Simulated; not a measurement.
# Harmonic thermodynamics of Al$_{3}$GaN$_{4}$

Level of theory: DFT PBE, scalar-relativistic, plane waves, PAW. Plane waves to 420 eV; Γ-centred k mesh 8×8×4; fixed occupations. No spin polarisation. Phonons by linear response, acoustic sum rule imposed.

The cell, relaxed at this level:
```
Al Ga N
1.0
     3.14189    0.00000    0.00000
     0.00000    3.14189    0.00000
     0.00000    0.00000    8.86080
Al Ga N
3 1 4
Direct
  0.50000 0.50000 0.25418
  0.00000 0.00000 0.50000
  0.50000 0.50000 0.74582
  0.00000 0.00000 0.00000
  0.50000 0.00000 0.13280
  0.00000 0.50000 0.37697
  0.50000 0.00000 0.62303
  0.00000 0.50000 0.86720
```

The cell was found from a structure generator's guess, not taken from experiment. The q mesh is coarse, so values between its points are rough.

Force constants from linear response on a 2×2×1 q mesh, interpolated to a fine mesh.

Phonon density of states, in bins of 20 cm⁻¹:
```csv
bin centre (cm⁻¹),share of modes (%)
10,0.0
30,0.0
50,0.1
70,0.3
90,0.5
110,0.8
130,1.3
150,2.0
170,2.7
190,3.1
210,2.8
230,3.4
250,2.4
270,2.8
290,3.1
310,3.3
330,2.5
350,2.2
370,2.7
390,2.5
410,1.3
430,1.5
450,1.7
470,1.5
490,2.6
510,2.2
530,0.5
550,1.8
570,1.6
590,2.7
610,5.7
630,13.1
650,8.4
670,2.9
690,4.9
710,2.7
730,1.9
750,1.4
770,1.1
790,1.0
810,0.6
830,0.2
850,0.0
```

(1) Give the zero-point energy per atom.

(2) How large are the vibrational entropy and heat capacity at 300 K?

(3) Tabulate them against temperature.

Results:

(1) 89.1 meV.

(2) S = 1.48 k_B and C_V = 1.95 k_B per atom, 65 % of the Dulong–Petit value.

(3)
```csv
T (K),F_vib (meV/atom),S (k_B/atom),C_V (k_B/atom)
100,88.6,0.22,0.48
200,84.2,0.82,1.33
300,74.3,1.48,1.95
400,58.8,2.10,2.31
500,38.4,2.64,2.52
600,13.6,3.11,2.65
700,-15.0,3.52,2.74
800,-47.0,3.89,2.80
900,-82.0,4.23,2.84
1000,-119.8,4.53,2.87
```

The PBE phonon run behind this took 1.9 min of wall time on 4 threads of AMD EPYC 9R45 (Zen 5), with a peak memory of 1.7 GiB. The command was `dft run input.yaml --threads 4 --pin off --max-ram 8192MiB --backend cpu --events-out ev --progress --plain --runs-dir out`. The host was shared, so the time is rough. The program was a development build.
